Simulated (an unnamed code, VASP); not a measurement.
## One calculation of SnS, two programs

```xyz
2
Lattice="0.0000 2.8525 2.8525 2.8525 0.0000 2.8525 2.8525 2.8525 0.0000" Properties=species:S:1:pos:R:3 pbc="T T T"
Sn    0.0000    0.0000    0.0000
S     2.8525    2.8525    2.8525
```

Measurements of this composition are mostly on another form, of space group No. 62.

Alike in both runs: task single point; functional PBEsol; k mesh 6 × 6 × 6; occupations gaussian, width 0.05 eV; no spin polarisation.

|  | VASP | unnamed code |
| --- | --- | --- |
| version | VASP 6.6.1 | unnamed code |
| potentials or method | VASP PAW PBE potentials, release 64 (Sn_d, S) | scalar-relativistic, plane waves, PAW |
| plane-wave cutoff (eV) | 520 | 420 |
| valence electrons in the cell | 20 | 20 |

|  | VASP | unnamed code | unnamed code less VASP |
| --- | --- | --- | --- |
| gap on the k mesh at the Fermi level (eV) | 0.97 | 0.97 | +0.002 |
| least direct gap on the mesh (eV) | 0.97 | 0.97 | +0.002 |
| pressure (GPa) | 0.7 | 0.7 | -0.01 |

The functional is the same, so the differences come from potentials, cutoffs and numerics.

Caveats: the PAW data sets were made with another functional, which shifts forces and pressure a little (VASP); spin-orbit coupling is left out, which moves the levels of the heavy elements. A k mesh can miss the band edges.

Time and hardware:

|  | VASP | unnamed code |
| --- | --- | --- |
| wall time | not given | 1.1 s |
| run on | 1 core | 1 thread |
| processor | AMD EPYC 9R45 (Zen 5) | not recorded |
| launch command | `mpirun -np 1 vasp_std > vasp.out` | `dft run input.yaml --threads 1 --pin off --max-ram 1228MiB --backend cpu --events-out ev --progress --plain --runs-dir out` |

Each run was timed once on a host shared with other jobs, which can slow it. A run may also have computed things that aren't shown. The unnamed code was a development build.
